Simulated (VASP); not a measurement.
# AlP (P6_3/mmc) in VASP: a series of runs

Aim: see how the results for AlP move with the level of theory and the settings. Levels: PBE, r2SCAN, LDA. Tasks: relaxation of cell and atoms, single point.

Program: VASP 6.6.1. These are calculated values, not measurements. Logs are shortened: lines on timing, memory, paths and dates and some standing lists are left out, and cuts for length are marked.

## (1) The structure

The structure is hexagonal, space group P6_3/mmc (No. 194). The conventional cell has a = 3.855 Å, b = 3.855 Å, c = 4.819 Å, α = 90.00°, β = 90.00°, γ = 120.00°. Al (site symmetry -6m2) has 5 P at 2.23 to 2.41 Å as nearest neighbours. Around P (site symmetry -6m2) lie 5 Al at 2.23 to 2.41 Å.

The cell was built by a generator and needn't be a form met in nature.

## (2) Relaxation of cell and atoms, PBE

INCAR reads:

```
ALGO     = Fast           # electronic algorithm
EDIFF    = 1E-6           # SCF threshold, eV
EDIFFG   = -0.005         # ionic threshold
ENCUT    = 600            # plane-wave cutoff, eV
GGA      = PE             # functional
IBRION   = 2              # ionic algorithm
ISIF     = 3              # what is computed and relaxed
ISMEAR   = -1             # smearing method
LASPH    = T              # aspherical terms in the spheres
LCHARG   = F              # write CHGCAR
LREAL    = F              # projectors in reciprocal space
LWAVE    = F              # write WAVECAR
NELM     = 100            # most SCF steps
NSW      = 80             # ionic steps
PREC     = Accurate       # precision mode
SIGMA    = 0.02           # smearing width, eV
```

KPOINTS reads:

```
k-points
0
Gamma
  12 12 6
```

POSCAR reads:

```
AlP
1.0
    3.8551899926      0.0000000000      0.0000000000
   -1.9275949963      3.3386924700      0.0000000000
    0.0000000000      0.0000000000      4.8187314000
Al P
2 2
Direct
    0.3333333333      0.6666666667      0.2500000000
    0.6666666667      0.3333333333      0.7500000000
    0.6666666667      0.3333333333      0.2500000000
    0.3333333333      0.6666666667      0.7500000000
```

Potentials or basis: VASP PAW PBE potentials, release 64 (Al, P).

Started as:

```sh
> cat potpaw_PBE.64/Al/POTCAR potpaw_PBE.64/P/POTCAR > POTCAR
> mpirun -np 1 vasp_std > vasp.out
```

OUTCAR:

```text
EDIFF = 1E-6
   EDIFFG = -0.005
   ENCUT = 600
   GGA = PE
   IBRION = 2
   ISIF = 3
   ISMEAR = -1
   LASPH = T
   LREAL = F
   NELM = 100
   NSW = 80
   PREC = Accurate

 ion  position               nearest neighbor table
   1  0.333  0.667  0.250-   3 2.23   3 2.23   3 2.23   4 2.41   4 2.41   2 3.28   2 3.28   2 3.28
                             2 3.28   2 3.28   2 3.28
   2  0.667  0.333  0.750-   4 2.23   4 2.23   4 2.23   3 2.41   3 2.41   1 3.28   1 3.28   1 3.28
                             1 3.28   1 3.28   1 3.28
   3  0.667  0.333  0.250-   1 2.23   1 2.23   1 2.23   2 2.41   2 2.41
   4  0.333  0.667  0.750-   2 2.23   2 2.23   2 2.23   1 2.41   1 2.41

  LATTYP: Found a hexagonal cell.
 ALAT       =     3.8551899926
 C/A-ratio  =     1.2499335725

  Lattice vectors:

 A1 = (   3.8551899926,   0.0000000000,   0.0000000000)
 A2 = (  -1.9275949963,   3.3386924700,   0.0000000000)
 A3 = (   0.0000000000,   0.0000000000,   4.8187314000)

Analysis of symmetry for initial positions (statically):
=====================================================================
 Subroutine PRICEL returns:
 Original cell was already a primitive cell.

 Routine SETGRP: Setting up the symmetry group for a
 hexagonal supercell.

 Subroutine GETGRP returns: Found 24 space group operations
 (whereof 12 operations were pure point group operations)
 out of a pool of 24 trial point group operations.

The static configuration has the point symmetry D_3d.
 The point group associated with its full space group is D_6h.

Analysis of symmetry for dynamics (positions and initial velocities):
=====================================================================
 Subroutine PRICEL returns:
 Original cell was already a primitive cell.

 Routine SETGRP: Setting up the symmetry group for a
 hexagonal supercell.

 Subroutine GETGRP returns: Found 24 space group operations
 (whereof 12 operations were pure point group operations)
 out of a pool of 24 trial point group operations.

The dynamic configuration has the point symmetry D_3d.
 The point group associated with its full space group is D_6h.

 Subroutine INISYM returns: Found 24 space group operations
 (whereof 12 operations are pure point group operations),
 and found     1 'primitive' translations

----------------------------------------------------------------------------------------

                                     Primitive cell

  volume of cell :      62.0233

[... 79 lines left out ...]
   ions per type =               2   2
   NGX,Y,Z   is equivalent  to a cutoff of  13.80, 13.80, 13.80 a.u.
   NGXF,Y,Z  is equivalent  to a cutoff of  27.60, 27.60, 27.60 a.u.
 SYSTEM =  unknown system
   PREC   = accura    normal or accurate (medium, high low for compatibility)
   ISTART =      0    job   : 0-new  1-cont  2-samecut
   ICHARG =      2    charge: 1-file 2-atom 10-const
   ISPIN  =      1    spin polarized calculation?
   LNONCOLLINEAR =      F non collinear calculations
   LSORBIT =      F    spin-orbit coupling
   LASPH  =      T    aspherical Exc in radial PAW
   ENCUT  =  600.0 eV  44.10 Ry    6.64 a.u.   7.70  7.70  9.62*2*pi/ulx,y,z
   NELM   =    100;   NELMIN=  2; NELMDL= -5     # of ELM steps
   EDIFF  = 0.1E-05   stopping-criterion for ELM
   LREAL  =      F    real-space projection
   EDIFFG = -.5E-02   stopping-criterion for IOM
   NSW    =     80    number of steps for IOM
   IBRION =      2    ionic relax: 0-MD 1-quasi-New 2-CG
   NFREE  =      1    steps in history (QN), initial steepest desc. (CG)
   ISIF   =      3    stress and relaxation
   ISYM   =      2    0-nonsym 1-usesym 2-fastsym
   POTIM  = 0.5000    time-step for ionic-motion
   TEBEG  =    0.0;   TEEND  =   0.0 temperature during run
   PSTRESS=    0.0 pullay stress
   NELECT =      16.0000    total number of electrons
   NUPDOWN=      -1.0000    fix difference up-down
   EMIN   =  10.00;   EMAX   =-10.00  energy-range for DOS
   EFERMI =   0.00;   METHOD = LEGACY
   ISMEAR =    -1;   SIGMA  =   0.02  broadening in eV -4-tet -1-fermi 0-gaus
   EFERMI_NEDOS =   21; number of points for ismear=-14 and -15
   IALGO  =     68    algorithm
   IMIX   =      4    mixing-type and parameters
     AMIX     =   0.40;   BMIX     =  1.00
     AMIX_MAG =   1.60;   BMIX_MAG =  1.00
  volume/ion in A,a.u.               =      15.51       104.64
  Fermi-wavevector in a.u.,A,eV,Ry     =   1.042149  1.969376 14.776944  1.086075
  Thomas-Fermi vector in A             =   2.176801
   LORBIT       =      0    0 simple, 1 ext, 2 COOP (PROOUT), +10 PAW based schemes
   GGA     = PE    functional components
   LHFCALC =     F    Hartree Fock is set to
   AEXX    =    0.0000 exact exchange contribution
   IVDW    =     0    specifies the selected vdW correction
   LEPSILON=     F    determine dielectric tensor
   LRPA    =     F    only Hartree local field effects (RPA)
 conjugate gradient relaxation of ions
 non-spin polarized calculation
 RMM-DIIS sequential band-by-band and
  energy-cutoff  :      600.00
  volume of cell :       62.02
 maximum number of plane-waves:      2107
 NGX is ok and might be reduce to    32
   NGX = 15   NGY = 15   NGZ = 19

--------------------------------------- Ionic step        1  -------------------------------------------

 number of electron      16.0000001 magnetization

 Free energy of the ion-electron system (eV)
  ---------------------------------------------------
  ext. energy  EPLUGINS =         0.00000000
  ---------------------------------------------------
  free energy    TOTEN  =       -18.19074523 eV

  energy without entropy =      -18.18884925  energy(sigma->0) =      -18.18979724

 E-fermi :   8.1266     XC(G=0): -10.3394

 val. band max:        8.1185209359   @ k =   0.3333   0.2500   0.5000
 cond. band min:       8.1707282190   @ k =   0.0833   0.0833   0.1667
 fundamental gap:      0.0522072831
 Fermi energy:         8.1265579620
[... 836 lines left out ...]
  FREE ENERGIE OF THE ION-ELECTRON SYSTEM (eV)
  ---------------------------------------------------
  free  energy   TOTEN  =       -19.5733747309 eV

  energy  without entropy=      -19.5723811472  energy(sigma->0) =      -19.57287794

[... ionic steps 4 to 7 ...]

--------------------------------------- Ionic step        8  -------------------------------------------

 number of electron      16.0000001 magnetization

------------------------ aborting loop because EDIFF is reached ----------------------------------------
[... 71 lines left out ...]
--------------------------------------- Ionic step       10  -------------------------------------------

 number of electron      16.0000002 magnetization

 Free energy of the ion-electron system (eV)
  ---------------------------------------------------
  ext. energy  EPLUGINS =         0.00000000
  ---------------------------------------------------
  free energy    TOTEN  =       -19.62933744 eV

  energy without entropy =      -19.62822667  energy(sigma->0) =      -19.62878206

 E-fermi :   5.7580     XC(G=0):  -9.3334

 val. band max:        5.7534681265   @ k =   0.1667   0.0000   0.0000
 cond. band min:       5.7601739336   @ k =   0.0833   0.0833   0.1667
 fundamental gap:      0.0067058070
 Fermi energy:         5.7579923233
[... 391 lines left out ...]
  FREE ENERGIE OF THE ION-ELECTRON SYSTEM (eV)
  ---------------------------------------------------
  free  energy   TOTEN  =       -19.6293374380 eV

  energy  without entropy=      -19.6282266744  energy(sigma->0) =      -19.62878206

 reached required accuracy - stopping structural energy minimisation
```

CONTCAR:

```text
AlP
   1.00000000000000
     4.0844328300413446   -0.0000000000000000    0.0000000000000000
    -2.0422164150206723    3.5372225908586117    0.0000000000000000
     0.0000000000000000   -0.0000000000000000    5.5047936135957531
  Al              P
     2     2
Direct
     0.3333333332999970    0.6666666667000030    0.2500000000000000
     0.6666666667000030    0.3333333332999970    0.7500000000000000
     0.6666666667000030    0.3333333332999970    0.2500000000000000
     0.3333333332999970    0.6666666667000030    0.7500000000000000

  0.00000000E+00  0.00000000E+00  0.00000000E+00
  0.00000000E+00  0.00000000E+00  0.00000000E+00
  0.00000000E+00  0.00000000E+00  0.00000000E+00
  0.00000000E+00  0.00000000E+00  0.00000000E+00
```

Wall time 3.3 min (1 thread of AMD EPYC 9R45 (Zen 5), shared host); peak memory 0.21 GiB.

What came out:

```yaml
Free_energy: -19.6293 eV
Relaxed_volume: 19.88 Å³/atom
Relaxed_cell: a = 4.084 Å, b = 4.084 Å, c = 5.505 Å, α = 90.00°, β = 90.00°, γ = 120.00°
Space_group_after_relaxing_to_0.05_Å: P6_3/mmc (No. 194)
Energy_gained_by_relaxing: 359.6 meV/atom
Ionic_steps: 10
Pressure_after_relaxing: 0.0 GPa
Band_gap_on_the_k_mesh: none (metal or under the smearing width)
```

Step by step:
```
step  energy change (eV)  largest force (eV/Å)  pressure (GPa)  volume (Å³)
   1              0.0000                0.0000           31.59        62.02
   2             -0.8624                0.0000           -9.89        93.69
   3             -1.3826                0.0000           -0.42        79.04
   4             -1.3825                0.0000           -0.03        78.68
   5             -1.4275                0.0000            0.37        78.67
   6             -1.4362                0.0000            0.87        78.63
   7             -1.4381                0.0000           -0.38        79.90
   8             -1.4386                0.0000           -0.01        79.51
   9             -1.4386                0.0000           -0.03        79.52
  10             -1.4386                0.0000           -0.02        79.53
```

Final structure:
```xyz
4
Lattice="4.0844 0.0000 0.0000 -2.0422 3.5372 0.0000 0.0000 0.0000 5.5048" Properties=species:S:1:pos:R:3 pbc="T T T"
Al    0.0000    2.3581    1.3762
Al    2.0422    1.1791    4.1286
P     2.0422    1.1791    1.3762
P     0.0000    2.3581    4.1286
```

Caveat: the volume moved by over 15 % at a fixed basis, so the end points are rough.

## (3) Single point, r2SCAN

This run uses another cell than the first one, of 19.63 Å³/atom, 1.266 times its volume.

POSCAR reads:

```
AlP
1.0
    4.0487832646      0.0000000000      0.0000000000
   -2.0243916323      3.5063491615      0.0000000000
    0.0000000000      0.0000000000      5.5300300817
Al P
2 2
Direct
    0.3333333333      0.6666666667      0.2500000000
    0.6666666667      0.3333333333      0.7500000000
    0.6666666667      0.3333333333      0.2500000000
    0.3333333333      0.6666666667      0.7500000000
```

INCAR.step1 reads:

```
ALGO = Normal
EDIFF = 1E-4
ENCUT = 520
GGA = PE
ISMEAR = -1
LASPH = T
LCHARG = F
LREAL = F
LWAVE = T
NBANDS = 16
NELM = 100
PREC = Accurate
SIGMA = 0.02
```

INCAR.step2 reads:

```
ALGO = Normal
EDIFF = 1E-6
ENCUT = 520
ISIF = 2
ISMEAR = -1
ISTART = 1
LASPH = T
LCHARG = F
LMIXTAU = T
LREAL = F
LWAVE = F
METAGGA = R2SCAN
NBANDS = 16
NELM = 100
PREC = Accurate
SIGMA = 0.02
```

KPOINTS reads:

```
k-points
0
Gamma
  6 6 4
```

Potentials or basis: VASP PAW PBE potentials, release 64 (Al, P).

Started as:

```sh
> cat potpaw_PBE.64/Al/POTCAR potpaw_PBE.64/P/POTCAR > POTCAR
> cp INCAR.step1 INCAR
> mpirun -np 1 vasp_std > vasp.out
> cp INCAR.step2 INCAR
> mpirun -np 1 vasp_std > vasp.out
```

Run time: 50 s. Hardware: 1 thread of AMD EPYC 9R45 (Zen 5), shared host; peak memory 0.16 GiB.

The run converged. Its results:

| Quantity | Value |
| --- | --- |
| Free energy | -33.1381 eV |
| Pressure | -0.3 GPa |
| Band gap on the k mesh | 0.03 eV, indirect (least direct gap 0.75 eV) |

Stress tensor (GPa, compression positive):
```
-0.36  0.00  0.00
 0.00 -0.36  0.00
 0.00  0.00 -0.23
```

Levels at points of the mesh, in eV from the valence-band top:
| k point | band 6 | band 7 | band 8 | band 9 | band 10 | band 11 |
| --- | --- | --- | --- | --- | --- | --- |
| (0.00, 0.00, 0.00) | -1.41 | -1.41 | -0.37 | 0.73 | 2.88 | 2.88 |
| (0.50, 0.00, 0.00) | -4.19 | -2.61 | -1.99 | 0.03 | 3.21 | 4.61 |
| (0.00, 0.00, 0.50) | -2.34 | -2.34 | -2.34 | 1.48 | 1.48 | 3.38 |
| (0.50, 0.00, 0.50) | -3.32 | -1.34 | -1.34 | 1.89 | 1.89 | 2.85 |

Caveat: the PAW data sets were made with another functional, which shifts forces and pressure a little.

(Continued in part 2 of 2.)
